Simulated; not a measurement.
**Zone-centre phonons of YAs at -1.6 GPa: input and output**

Theory: DFT LDA, scalar-relativistic, plane waves, PAW.

Launched with:
```bash
dft run input.yaml --threads 1 --pin off --max-ram 1228MiB --backend cpu --events-out ev --progress --plain --runs-dir out
```

Input (bare energies are in eV):
```yaml
crystal:
  lattice:
    - [3.5174, 0.0, 0.0]
    - [0.0, 3.5174, 0.0]
    - [0.0, 0.0, 3.5174]
  atoms:
    - { symbol: "Y", position: [0.0, 0.0, 0.0] }
    - { symbol: As, position: [0.5, 0.5, 0.5] }
basis:
  ecutwfc: 420
kpoints:
  mp_grid: { grid: [12, 12, 12] }
hamiltonian:
  xc: lda
scf:
  occupations: { method: fermi_dirac, width: 0.15 }
output:
  eigenvalues: true
phonons:
  method: dfpt
  eigenvectors: true
```

Results section of the output:
```
--- Phonons (Γ-DFPT): 2 representative perturbations + reference, on 196 of 1728 k-points (Σ response iterations 6) ---
  k mesh reduced under 8 symmetry operations, with k and −k counted as one. Each operation leaves every solved perturbation unchanged. A smaller set is not used because it would not reduce the number of displacements ...
  ASR residual: 1.227e-4 → 0.000e0 eV/Å²; symmetrization residual: 1.803e-5 eV/Å²
  ASR residual per site (eV/Å²): 1.23e-4 7.75e-5
  Γ frequencies (cm⁻¹): 0.00 0.00 0.00 116.91 116.91 116.91
  non-analytic LO–TO correction: not included (Born effective charges unavailable; polar crystals: no LO–TO splitting at Γ)
```

The run took 62 s on 1 thread of Arm Neoverse N1 (shared host), peak memory 0.73 GiB.

The cell is the ideal cubic caesium chloride prototype; whether it is the stable structure of this composition wasn't checked. In a metal, frequencies and elastic constants depend on the k mesh and the smearing, soft modes and shear constants most.